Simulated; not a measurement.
# What a trial cell of TaSe₂ relaxes into

The calculation used DFT PBE+D3(BJ), scalar-relativistic, plane waves, PAW. Cutoff 420 eV, Gaussian smearing, Γ-centred meshes. In-plane cell and atoms relax first on a coarse mesh and then on a finer one. In metals the finer mesh still leaves noise of several meV/atom or more. The steps can't lower the symmetry of their start. No spin polarisation in the relaxation; trial moments died out in a coarse test.

Recipe of this trial structure of TaSe₂: sheets of the HoSe2 type as a bilayer (elements of the layers in order: TaSe2 (HoSe2 type), TaSe2 (HoSe2 type)). A sheet's type names the database crystal that the layer was cut from. Its size is a rough estimate.

The sheet is periodic along a and b; c holds vacuum.

```yaml
crystal:
  periodic: [true, true, false]
  lattice:
    - [3.89167, 0.00000, 0.00000]
    - [-1.94583, 3.37028, 0.00000]
    - [0.00000, 0.00000, 23.00000]
  atoms:
    - { symbol: Ta, position: [0.00000, 0.00000, 0.36870] }
    - { symbol: Ta, position: [0.33333, 0.66667, 0.63130] }
    - { symbol: Se, position: [0.66667, 0.33333, 0.43152] }
    - { symbol: Se, position: [0.33333, 0.66667, 0.30588] }
    - { symbol: Se, position: [0.00000, 0.00000, 0.69412] }
    - { symbol: Se, position: [0.66667, 0.33333, 0.56848] }
```

Formation energies are uncorrected and refer to the elements' standard structures at the same level.

**Question.** What does it relax into?

**Answer.** The symmetry stays p-3m1 (No. 72). The area per atom shrinks by 21.9 %, from 2.2 to 1.7 Å². The shortest distance goes from 2.67 Å (Ta–Se) to 2.59 Å (Ta–Se). The energy falls by about 0.27 eV/atom (the start's value is from the coarse mesh). The program sets the height of the box itself, so the height of the cell differs between start and end. In-plane cell: a = 3.440 Å, b = 3.440 Å, γ = 120.0°, thickness 10.09 Å between the outermost nuclei. Ta at height 1.68 Å has 6 Se at 2.59–2.60 Å; Se at height 3.34 Å has 3 Ta at 2.59 Å; Se at height 0.00 Å has 3 Ta at 2.60 Å.

```
Ta Se
1.0
     3.44001    0.00000    0.00000
    -1.72001    2.97914    0.00000
     0.00000    0.00000   43.91819
Ta Se
2 4
Cartesian
  0.0000 0.0000 8.1350
  0.0000 1.9861 14.8650
  1.7200 0.9930 9.7996
  0.0000 1.9861 6.4549
  0.0000 0.0000 16.5451
  1.7200 0.9930 13.2004
```

**Question.** Give its energy and gap.

**Answer.** The energy over the elements is −0.71 eV/atom. The gap on the 12×12×1 mesh of the 6-atom cell is 0 eV (a metal).

A negative formation energy is needed for stability but isn't enough: competing phases decide.

The last run used Gaussian smearing of 0.10 eV. These runs have no spin–orbit coupling, which can matter for Ta. A structure relaxed within its symmetry needn't be a true minimum.

Wall times with 6 atoms in the input, where recorded: PBE+D3(BJ) single point (3 runs), 27 s to 1.7 min each; PBE+D3(BJ) cell relaxation (2 runs), 3.5 to 6 min each. They ran on one thread of Intel Xeon at 2.5 GHz (Skylake/Cascade Lake). Launch command: `dft run input.yaml --threads 1 --pin off --max-ram 2560MiB --backend cpu --events-out ev --progress --plain --runs-dir out`. Each time covers all that its run computed. The hosts were shared, and the program was a development build.
